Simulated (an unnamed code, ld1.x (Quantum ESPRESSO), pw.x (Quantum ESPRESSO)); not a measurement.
## manganese (Mn): does the ultrasoft potential hold in the solid?

ld1.x (Quantum ESPRESSO) 7.5 input, shortened:

```
&input
   title='Mn', zed=25., rel=1, dft='PBESOL', iswitch=3,
   config='[Ar] 3d5 4s2 4p0 4f-2'
 /
 &inputp
   pseudotype=3, tm=.true., lloc=-1, rcloc=2.40,
   nlcc=.false.
 /
8
4S  1  0   2.00   0.00  2.15  2.55  0.0
4S  1  0   0.00   0.25  2.15  2.55  0.0
4P  2  1   0.00   0.00  2.20  2.55  0.0
4P  2  1   0.00   1.90  2.20  2.55  0.0
3D  3  2   5.00   0.00  1.20  1.40  0.0
3D  3  2   0.00   0.10  1.20  1.40  0.0
4F  4  3  -2.00   0.50  1.95  2.50  0.0
4F  4  3  -2.00   2.40  1.95  2.50  0.0
 &test
   configts(1)='3d5 4s2 4p0'
 /
```

Atomic tests: cutoffs needed: 50 Ry and 90 Ry (the cutoffs (Ry, on a coarse ladder) from which the occupation-weighted sum of valence levels, in a spherical-Bessel basis at the reference potential, stays within 10 and 1 mRy of its value at 400 Ry); ghost test: no extra level below or beside the all-electron valence levels (s, p, d, f tested) (spherical-Bessel basis up to 400 Ry, 20 bohr box); largest excitation error: +104 meV (all-electron minus pseudo) for 3d4 4s0 4p0, out of 7 test configurations.

Crystal test: diamond Mn in pw.x 7.5, no spin, 9³ k-points, Fermi–Dirac smearing 0.01 Ry, cutoffs 110/880 Ry. The reference is all-electron LAPW (unnamed code) with the same functional, mesh and smearing; V0 and B0 come from Birch–Murnaghan fits to the pressures at five volumes. Errors are pseudo minus all-electron; Δ is the rms difference of the E(V) curves that follow from these fits, minima aligned, over ±6 % about the mean V0. Mesh and smearing are coarse, so the numbers serve the comparison and aren't converged zero-temperature values; the lattice is a test structure that the element need not adopt. Spin polarisation and strong correlation are left out, which matters for this element.

All-electron: a0 = 4.884 Å (V0 = 14.56 Å³/atom), B0 = 159.8 GPa.

Question: How far does the potential miss the all-electron equation of state?

Answer: mean pressure error (GPa): -2.37; a0 (Å): 4.860; a0 error (%): -0.50; B0 error (%): -2.3; Δ (meV/atom): 7.5. The largest radius (2.55 bohr) exceeds half the bond length (1.99 bohr), so the spheres overlap, which is one possible source of error among others.

```tsv
V (Å³/atom)	P all-electron (GPa)	P pseudo (GPa)
13.762	10.13	7.04
14.124	5.18	2.50
14.486	0.82	-1.50
14.848	-3.01	-5.03
15.210	-6.38	-8.13
```

Question: At the middle volume, how do free energy and pressure move when the wave cutoff is lowered (ecutrho held at 880 Ry)?

Answer:

```csv
cutoff (Ry),shift of F (meV/atom),shift of P (GPa)
50,+151.0,-12.67
66,+48.8,-0.37
88,+5.2,-0.64
```

The run at the middle volume (35 k-points, 10 iterations) took about 76 s on one core of a shared host (AMD EPYC 7R43 64-Core Processor, 256 threads, 1004 GiB, load 79).
